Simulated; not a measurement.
An input:

```yaml
crystal:
  lattice:
    - [-2.974764781, 2.9761799229, 1.598659401]
    - [2.9761799229, -2.974764781, 1.598659401]
    - [2.9739049206, 2.9739049206, -1.5960653685]
  atoms:
    - { symbol: Sn, position: [1.64062e-05, 0.9999835938, 0.0] }
    - { symbol: Sn, position: [0.7499835938, 0.2500164062, 0.5] }
hamiltonian:
  xc: lda
  pseudopotentials:
    kind: paw
    paw:
      Sn: "pseudopotentials/Sn.paw"
basis:
  ecutwfc: 420
  fft_grid_basis: typed
kpoints:
  mp_grid: { grid: [19, 19, 13], shift: [0, 0, 0] }
magnetization:
  spin_polarized: false
scf:
  occupations: { method: fermi_dirac, width: 0.1 }
output:
  stress: true
```

and its output:

```
Warning: the record states the generating functional pbe (its physics header spells it `PBE`), which answers neither for hamiltonian.xc's functional nor for the lda family's — results may be inconsistent (PPs are generated against a specific XC)
Engine: dft, x86_64-unknown-linux-gnu
Pseudopotentials: kind: paw
Pseudopotential: Sn, paw, valence charge 14, recommended cutoff 420 eV (normal) 
Functional definition: SPW92
  exchange = slater_x
  correlation = pw_c
Crystal: 2 atoms, lattice volume = 56.598 Å³
Basis set: ecut = 420 eV, 1113 PW (Γ)
Bands: 18, of which v1, the nominal top of the filled ones, is band 14 counted from 1 (13 counted from 0)
Symmetry: 4 space group operations
Space group: C2/c (ITA 15), of the structure as read, at distance tolerance 3.8e-5 Å
k-points: 1240 of 4693
Non-local potential: Sn, projectors of the file, l = 0: 2, l = 1: 2, l = 2: 2, l = 3: 2
PAW form: soft (Blöchl's): semilocal exchange-correlation on the pseudo side does not see the compensation charge
PAW frozen core: Sn, regenerated for the run's functional, and the local potential with it (the file was generated under x = pbe(κ = 0.804, μ = 0.2195149727645171), c = pbe(β = 0.06672455060314922))
PAW one-centre angular grid: Sn, 590 points (default); XC on 64 Gauss nodes
Initial density: superposition of atomic densities (neutral atoms: chi_scale 0, normalization atom), corrected by the library's trained network
Initial wavefunctions: pseudopotential atomic-orbital guess
Functional: x = slater, c = lda
SCF iter   1: F=—  HF=-11759.036300 eV  |F-HF|=—  |Δ(HF+E_count)|=         —  Δρ=6.53e-3  dr2=1.09e-2  ethr=1.77e-3  ⟨swp⟩=5.5  Hψ=111657  notcnv=0
SCF iter   2: F=—  HF=-11759.030314 eV  |F-HF|=—  |Δ(HF+E_count)|=   5.99e-3  Δρ=3.22e-3  dr2=2.86e-3  ethr=3.91e-5  ⟨swp⟩=2.4  Hψ=47243  notcnv=0
SCF iter   3: F=—  HF=-11759.029372 eV  |F-HF|=—  |Δ(HF+E_count)|=   9.42e-4  Δρ=5.26e-4  dr2=2.08e-4  ethr=1.02e-5  ⟨swp⟩=2.0  Hψ=34720  notcnv=0
SCF iter   4: F=—  HF=-11759.029310 eV  |F-HF|=—  |Δ(HF+E_count)|=   6.21e-5  Δρ=1.53e-4  dr2=1.14e-5  ethr=7.44e-7  ⟨swp⟩=3.0  Hψ=40268  notcnv=0
SCF iter   5: F=—  HF=-11759.029304 eV  |F-HF|=—  |Δ(HF+E_count)|=   5.90e-6  Δρ=8.52e-5  dr2=3.40e-6  ethr=4.07e-8  ⟨swp⟩=2.0  Hψ=38892  notcnv=0
SCF iter   6: F=-11759.029302 eV  HF=-11759.029302 eV  |F-HF|=9.24e-10  |Δ(HF+E_count)|=   1.85e-6  Δρ=7.27e-6  dr2=3.19e-8  ethr=3.57e-10  ⟨swp⟩=3.7  Hψ=98212  notcnv=0
SCF 1 converged in 6 iterations: F = -11759.029302 eV  dr2 = 3.19e-8
SCF converged after 6 iterations
Free energy (F): -11759.029302 eV
Harris-Foulkes:  -11759.029302 eV  (|F-HF|=9.24e-10)
Internal energy: -11758.996704 eV  (E = F + TS)
E sigma→0 (E₀):  -11759.013003 eV
Entropy (-TS):   -0.032598 eV (-16.299 meV/atom)
Fermi energy:    9.755116 eV
--- Per-component energies (eV) ---
  E_band       = -187.347896
  E_kinetic    = 374.682196
  E_local      = -1768.944679  (includes V_loc(G=0)·N_el)
  E_nonlocal   = -56.291604
  E_hartree    = 1084.367039
  E_xc         = -757.949938
  E_vxc        = -197.018687  (∫ρ·V_xc dr)
  E_paw        = -7988.613906  (= ΣΔE_a)
  E_vpaw       = -708.508917  (= ΣTr[D̂ρ^β])
  E_aug_tail   = -0.000001  (compensation charges beyond the density's cutoff)
  E_ewald      = -2647.095608
  E_core_change = 0.849796  (= ΣΔE_core)
  E_smearing   = -0.032598  (= −TS)
  E_closure    = -0.000000  (closes the sum)
  Σ components = -11759.029302   (vs F -11759.029302, Δ=0.00e0)
--- Stress (GPa, compression-positive) ---
       -3.884495       0.013530      -0.019356
        0.013530      -3.884495      -0.019356
       -0.019356      -0.019356      -3.724912
  P = ⅓ Tr σ = -3.8313 GPa (-38.313 kbar)
```

Run time: the run behind this (2 atoms in its input) took 2.2 min on one thread (processor not recorded). The program was a development build.
